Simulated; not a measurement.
Phonon spectrum of BaO

These are results of DFT PBE, scalar-relativistic, plane waves, PAW, not measurements. Settings: 420 eV plane-wave cutoff, Γ-centred 8×6×6 mesh, fixed occupations. No spin polarisation. Phonons by linear response, acoustic sum rule imposed.

Relaxed structure:
```
CELL_PARAMETERS angstrom
3.80932 0.00000 0.00000
0.00000 5.67358 3.29484
0.00000 -5.67358 3.29484
ATOMIC_POSITIONS crystal
Ba 0.00000 0.20650 0.20650
Ba 0.50000 0.86986 0.50436
Ba 0.50000 0.50436 0.86986
O 0.00000 0.16867 0.79165
O 0.00000 0.79165 0.16867
O 0.50000 0.45895 0.45895
```

The cell was found from a structure generator's guess, not taken from experiment. Spin–orbit coupling is left out, which matters for heavy elements. The q mesh is coarse, so values between its points are rough. Modes under 40 cm⁻¹ are poorly fixed.

Force constants from linear response on a 2×1×1 q mesh.

Q: Is the structure dynamically stable on the q mesh?

A: Yes, on this mesh: no mode is imaginary. Between the mesh points the interpolation dips to 29i cm⁻¹.

Q: Give the frequencies (cm⁻¹) at the zone-boundary points of high symmetry (interpolated where a point lies off the q mesh).

A:
```tsv
point	q	frequencies
Y	0.000 0.500 -0.500	29 32 45 49 58 75 80 96 126 131 146 178 258 284 284 329 353 393
F0	0.000 0.666 -0.334	34 34 46 49 59 63 110 111 127 144 165 168 238 255 256 359 367 400
DELTA0	0.000 0.334 0.334	34 34 46 49 59 63 110 111 127 144 165 168 238 255 256 359 367 400
Z	0.500 0.000 0.000	56 77 87 89 98 104 118 124 136 160 193 220 225 236 255 261 363 371
B0	0.500 0.334 0.334	49 70 70 81 83 90 118 130 131 186 196 197 252 256 262 307 323 349
G0	0.500 0.666 -0.334	49 70 70 81 83 90 118 130 131 186 196 197 252 256 262 307 323 349
T	0.500 0.500 -0.500	25 55 62 77 86 97 109 128 139 185 186 217 242 251 264 306 338 343
S	0.000 0.500 0.000	30 37 43 50 70 82 98 111 140 154 160 186 229 243 256 336 387 406
R	0.500 0.500 0.000	54 75 76 79 84 103 119 125 130 176 195 199 252 259 269 282 334 353
```

A run of the PBE phonon calculation behind this needed 9.1 min of wall time on 4 threads of Arm Neoverse V2, with a peak memory of 3.2 GiB. Command: `dft run input.yaml --threads 4 --pin off --max-ram 8192MiB --backend cpu --events-out ev --progress --plain --runs-dir out`. The host was shared with other jobs. The program was a development build.
